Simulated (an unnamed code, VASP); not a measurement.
## S in VASP and in the unnamed code

File INCAR:

```
PREC = Accurate
ENCUT = 600
EDIFF = 1E-6
ISMEAR = 0
SIGMA = 0.1
LREAL = False
LASPH = True
NELM = 80
ALGO = Normal
ISIF = 3
LWAVE = False
LCHARG = False
GGA = PE
IBRION = 2
NSW = 90
EDIFFG = -0.04
```

KPOINTS

```
regular mesh
0
Gamma
  6 6 4
```

The input POSCAR:

```
S
1.0
    3.2464329000      0.0000000000      0.0000000000
   -1.6232164500      2.8114933600      0.0000000000
    0.0000000000      0.0000000000      6.6718585600
S
2
Direct
    0.6666666700      0.3333333300      0.4308889100
    0.3333333300      0.6666666700      0.5691110900
```

Input for the unnamed code:

```yaml
crystal:
  lattice:
    - [3.2464329, 0.0, 0.0]
    - [-1.62321645, 2.81149336, 0.0]
    - [0.0, 0.0, 6.67185856]
  atoms:
    - { symbol: S, position: [0.66666667, 0.33333333, 0.43088891] }
    - { symbol: S, position: [0.33333333, 0.66666667, 0.56911109] }
basis:
  ecutwfc: 420
kpoints:
  mp_grid: { grid: [6, 6, 4] }
hamiltonian:
  xc: pbe
scf:
  occupations: { method: gaussian, width: 0.1 }
  lower_state_search: "off"
output:
  forces: true
  stress: true
  eigenvalues: true
relax:
  adjacent_minimum: "off"
  f_tol: 0.04
  max_steps: 70
  cell: { stress_tol: 0.4 }
```

Alike in both runs: task relaxation of cell and atoms; functional PBE; k mesh 6 × 6 × 4; occupations gaussian, width 0.1 eV; no spin polarisation.

```csv
,VASP,unnamed code
version,VASP 6.6.1,unnamed code
potentials or method,"VASP PAW PBE potentials, release 64 (S)","scalar-relativistic, plane waves, PAW"
plane-wave cutoff (eV),600,420
valence electrons in the cell,12,12
```

VASP gave:

```
gap on the k mesh at the Fermi level, each at its own relaxed structure (eV) : none
relaxed volume (Å³/atom)                                                     : 40.58
relaxed cell length with the largest relative difference (Å)                 : 6.181
energy change over the relaxation (meV/atom)                                 : -802
```

What did the unnamed code give for the same quantities?

gap on the k mesh at the Fermi level, each at its own relaxed structure (eV): none; relaxed volume (Å³/atom): 42.84; relaxed cell length with the largest relative difference (Å): 6.543; energy change over the relaxation (meV/atom): -811.

A gap of «none» marks a metal or a gap that the smearing closes. One of these differences is far larger than is usual between the two programs; its cause wasn't traced.

Caveats: the k mesh is coarse (spacing up to 0.37 Å⁻¹), so the values aren't converged; the volume moved by over 15 % (VASP).

Cost of the runs:

|  | VASP | unnamed code |
| --- | --- | --- |
| wall time | not given | 24 s |
| run on | 1 core | 1 thread |
| processor | Intel Xeon Platinum 8488C (Sapphire Rapids) | Intel Xeon at 2.5 GHz (Skylake/Cascade Lake) |
| launch command | `mpirun -np 1 vasp_std > vasp.out` | `dft run input.yaml --threads 1 --pin off --max-ram 2560MiB --backend cpu --events-out ev --progress --plain --runs-dir out` |

Each run was timed once on a shared host, so it is rough. The unnamed code's time covers its whole relaxation, of 7 steps. The unnamed code was a development build.
